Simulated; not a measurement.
## Al, dhcp: geometry optimisation

Computed with an electronic-structure code, DFT, RPBE, plane waves (420 eV) with PAW, scalar-relativistic. The PAW files were generated under PBE, with cores re-solved for the functional.

k-point mesh 13×13×4, Fermi-Dirac smearing 0.1 eV, no spin polarisation. Cell and atoms relax.

Starting structure:

```
CELL_PARAMETERS angstrom
2.86348 0.00000 0.00000
-1.43174 2.47985 0.00000
0.00000 0.00000 9.35213
ATOMIC_POSITIONS crystal
Al 0.00000 0.00000 0.00000
Al 0.00000 0.00000 0.50000
Al 0.33333 0.66667 0.25000
Al 0.66667 0.33333 0.75000
```

What cell does the relaxation end in?

P6_3/mmc with a = 2.863 Å, c = 9.502 Å (c/a = 3.318); 16.87 Å³ per atom against 16.60 at the start (1.6 %).

How much energy does the relaxation gain?

1.3 meV per atom.

Path of the relaxation (the plane waves are chosen anew near the end, which can shift the energy a little):

```csv
step,E − E(final) (meV/atom),V (Å³/atom),P (GPa),max force (eV/Å)
0,1.31,16.602,1.17,0.000
1,0.44,16.930,-0.33,0.000
2,0.26,16.873,-0.07,0.000
3,0.15,16.873,-0.01,0.000
4,0.13,16.866,0.00,0.000
5,0.00,16.866,0.01,0.000
```

Cost: the RPBE relaxation behind this (4 atoms in its input) took 6.9 s of wall time on 2 threads of Intel Xeon 6975P-C (Granite Rapids). The host was shared, and the program was a development build.
